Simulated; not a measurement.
Theory: DFT PBE, scalar-relativistic, plane waves, PAW. All cells share a 420 eV cutoff and Γ-centred k meshes spaced about 0.3 Å⁻¹ or finer (0.25 for metals, 2π included). No spin polarisation.

Structures of Ga₃P, relaxed with PBE:

A.

```cif
data_structure
_symmetry_space_group_name_H-M 'P-4m2'
_symmetry_Int_Tables_number 115
_cell_length_a 3.7282
_cell_length_b 3.7282
_cell_length_c 6.4890
_cell_angle_alpha 90.000
_cell_angle_beta 90.000
_cell_angle_gamma 90.000
_cell_volume 90.19
loop_
_atom_site_label
_atom_site_type_symbol
_atom_site_symmetry_multiplicity
_atom_site_Wyckoff_symbol
_atom_site_fract_x
_atom_site_fract_y
_atom_site_fract_z
_atom_site_occupancy
Ga1 Ga 2 g 0.50000 0.00000 0.77844 1
Ga2 Ga 1 c 0.50000 0.50000 0.50000 1
P1 P 1 a 0.00000 0.00000 0.00000 1
```

B.

```cif
data_structure
_symmetry_space_group_name_H-M 'P3m1'
_symmetry_Int_Tables_number 156
_cell_length_a 3.9009
_cell_length_b 3.9009
_cell_length_c 12.6197
_cell_angle_alpha 90.000
_cell_angle_beta 90.000
_cell_angle_gamma 120.000
_cell_volume 166.31
loop_
_atom_site_label
_atom_site_type_symbol
_atom_site_symmetry_multiplicity
_atom_site_Wyckoff_symbol
_atom_site_fract_x
_atom_site_fract_y
_atom_site_fract_z
_atom_site_occupancy
Ga1 Ga 1 a 0.00000 0.00000 0.21195 1
Ga2 Ga 1 b 0.33333 0.66667 0.46558 1
Ga3 Ga 1 c 0.66667 0.33333 0.95158 1
Ga4 Ga 1 a 0.00000 0.00000 0.67903 1
Ga5 Ga 1 b 0.33333 0.66667 0.79631 1
Ga6 Ga 1 c 0.66667 0.33333 0.56786 1
P1 P 1 b 0.33333 0.66667 0.27542 1
P2 P 1 a 0.00000 0.00000 0.02226 1
```

C.

```cif
data_structure
_symmetry_space_group_name_H-M 'Pnma'
_symmetry_Int_Tables_number 62
_cell_length_a 6.8285
_cell_length_b 7.4378
_cell_length_c 6.0536
_cell_angle_alpha 90.000
_cell_angle_beta 90.000
_cell_angle_gamma 90.000
_cell_volume 307.46
loop_
_atom_site_label
_atom_site_type_symbol
_atom_site_symmetry_multiplicity
_atom_site_Wyckoff_symbol
_atom_site_fract_x
_atom_site_fract_y
_atom_site_fract_z
_atom_site_occupancy
Ga1 Ga 4 c 0.13818 0.75000 0.26514 1
Ga2 Ga 8 d 0.66000 0.54654 0.63618 1
P1 P 4 c 0.97218 0.75000 0.61957 1
```

With PBE the energies per atom relative to A are: B +40 meV, C +87 meV.

Question: Does r2SCAN, as single points on these cells at 500 eV, keep the order?

Answer: The order stays A < B < C.

```json
{"cell": "A", "group": "P-4m2", "coarse PBE screen (meV/atom, to 10)": "0", "PBE, fine mesh (meV/atom)": "0", "r2SCAN at the PBE cell (meV/atom)": "0", "r2SCAN pressure (GPa)": "-2.4", "gap PBE (eV)": "0.00", "gap r2SCAN (eV)": "0.00"}
{"cell": "B", "group": "P3m1", "coarse PBE screen (meV/atom, to 10)": "30", "PBE, fine mesh (meV/atom)": "40", "r2SCAN at the PBE cell (meV/atom)": "71", "r2SCAN pressure (GPa)": "-2.5", "gap PBE (eV)": "0.00", "gap r2SCAN (eV)": "0.00"}
{"cell": "C", "group": "Pnma", "coarse PBE screen (meV/atom, to 10)": "60", "PBE, fine mesh (meV/atom)": "87", "r2SCAN at the PBE cell (meV/atom)": "150", "r2SCAN pressure (GPa)": "-2.5", "gap PBE (eV)": "0.00", "gap r2SCAN (eV)": "0.00"}
```

Energies count from A, gaps are read on the mesh, and pressure is positive in compression.

With atoms moved at random, B (by 23 meV/atom) fell into a lower structure and A came back. C had no clear such test and can be a saddle point.

Wall times, where recorded: r2SCAN single point (3 runs, 4 to 16 atoms), 19 to 95 s each on one thread; PBE phonon run, 2.4 min on 3 threads; PBE cell relaxation (3 runs, 4 to 16 atoms), 37 s to 13 min each on one thread. They ran on Intel Xeon 6975P-C (Granite Rapids). Launch command of the longest: `dft run input.yaml --threads 1 --pin off --max-ram 2560MiB --backend cpu --events-out ev --progress --plain --runs-dir out`. This isn't a like-for-like benchmark. The hosts were shared, and the program was a development build.
